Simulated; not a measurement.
# BeBr2: a single-point run

The task is a single-point run on BeBr2. The structure is shown as the input types it. The cell is built on a prototype (fluorite) and needn't be the phase found in nature.

Method: density functional or hybrid calculation with the settings of its input, plane waves (as first typed).

2 further runs of the same task are left out: 1 for a known fault of the program, 1 that didn't finish.

## 1. Starting point

It takes space group Fm-3m (No. 225, cubic). Conventional cell: a = 6.477 Å, b = 6.477 Å, c = 6.477 Å, α = 90.00°, β = 90.00°, γ = 90.00°. Be (site symmetry m-3m) is surrounded by 8 Br at 2.80 Å. Br (site symmetry -43m) is surrounded by 4 Be at 2.80 Å.

Coordinates:

```
Be Br
1.0
     0.00000    3.23828    3.23828
     3.23828    0.00000    3.23828
     3.23828    3.23828    0.00000
Be Br
1 2
Direct
  0.00000 0.00000 0.00000
  0.25000 0.25000 0.25000
  0.75000 0.75000 0.75000
```

## 2. The calculation

input.yaml

```yaml
crystal:
  lattice:
    - [0.0, 3.2382838627, 3.2382838627]
    - [3.2382838627, 0.0, 3.2382838627]
    - [3.2382838627, 3.2382838627, 0.0]
  atoms:
    - { symbol: Be, position: [0.0, 0.0, 0.0] }
    - { symbol: Br, position: [0.25, 0.25, 0.25] }
    - { symbol: Br, position: [0.75, 0.75, 0.75] }
kpoints:
  mp_grid: { grid: [6, 6, 6] }
hamiltonian:
  xc: pbe
scf:
  occupations: { method: fixed }
  n_extra_bands: 4
  max_iter: 75
output:
  forces: true
  stress: true
  eigenvalues: true
basis:
  ecutwfc: 120
```

Command:

```
$ dft run input.yaml --threads 4 --pin off --max-ram 3686MiB --backend cpu --events-out ev --progress --plain --runs-dir out
```

Q: Will this input give a usable result? If not, why, and what should change?

The program finished normally, with warnings (cutoff below recommended). Its log warns: «basis.ecutwfc = 120 eV is below the records' recommended 420 eV ...»

In the input, basis.ecutwfc is 120. The cutoff lies far under what these potentials need. The potentials' recommended cutoff is 420 eV.

To check: delete basis.ecutwfc (the default then holds).

Timing: of two timed runs behind this (inputs of 3 atoms), the shorter needed 0.24 s of wall time and the longer 0.43 s, on 4 threads of Arm Neoverse V2. Of these: PBE single point, 0.43 s. The hosts were shared, so the times are rough. The program was a development build.
